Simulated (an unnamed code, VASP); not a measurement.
## One calculation of AlPH3, two programs

```xyz
5
Lattice="3.9064 0.0000 0.0000 -1.9532 3.3831 0.0000 0.0000 0.0000 21.1001" Properties=species:S:1:pos:R:3 pbc="T T T"
Al    0.0000    2.2554    6.2144
P     1.9532    1.1277    5.4225
H     0.0000    2.2554    7.8001
H     1.9532    1.1277    4.0000
H     0.9766    2.8192   10.3001
```

Alike in both runs: task single point; functional PBE; dispersion D3(BJ); k mesh 9 × 9 × 1; occupations gaussian, width 0.05 eV; collinear spin.

|  | VASP | unnamed code |
| --- | --- | --- |
| version | VASP 6.6.1 | unnamed code |
| potentials or method | VASP PAW PBE potentials, release 64 (Al, P, H) | scalar-relativistic, plane waves, PAW |
| plane-wave cutoff (eV) | 520 | 420 |
| valence electrons in the cell | 11 | 11 |

The unnamed code gave:

```
gap on the k mesh at the Fermi level (eV)                     : 3.19
least direct gap on the mesh (eV)                             : 3.19
rms of the force components (eV/Å)                            : 0.003
net moment per atom (μB)                                      : 0.20
size of the moment on the site where the two differ most (μB) : 0.83
```

Question: Which values does VASP return?

Answer: gap on the k mesh at the Fermi level (eV): 3.19; least direct gap on the mesh (eV): 3.19; rms of the force components (eV/Å): 0.012; net moment per atom (μB): 0.20; size of the moment on the site where the two differ most (μB): 0.38.

Site moments also hang on the region over which each program counts them. Atom by atom the forces differ by 0.012 eV/Å (rms over components). The unnamed code warned: «stability_check_not_made».

How long it took:

- unnamed code: 26 s of wall time on 1 thread of an Arm Neoverse V2, started by `dft run input.yaml --threads 1 --pin off --max-ram 3072MiB --backend cpu --events-out ev --progress --plain --runs-dir out`.

Each run was timed once on a shared host, so it is rough. A time includes anything else that the run computed. The unnamed code was a development build. These times show the scale of the cost.
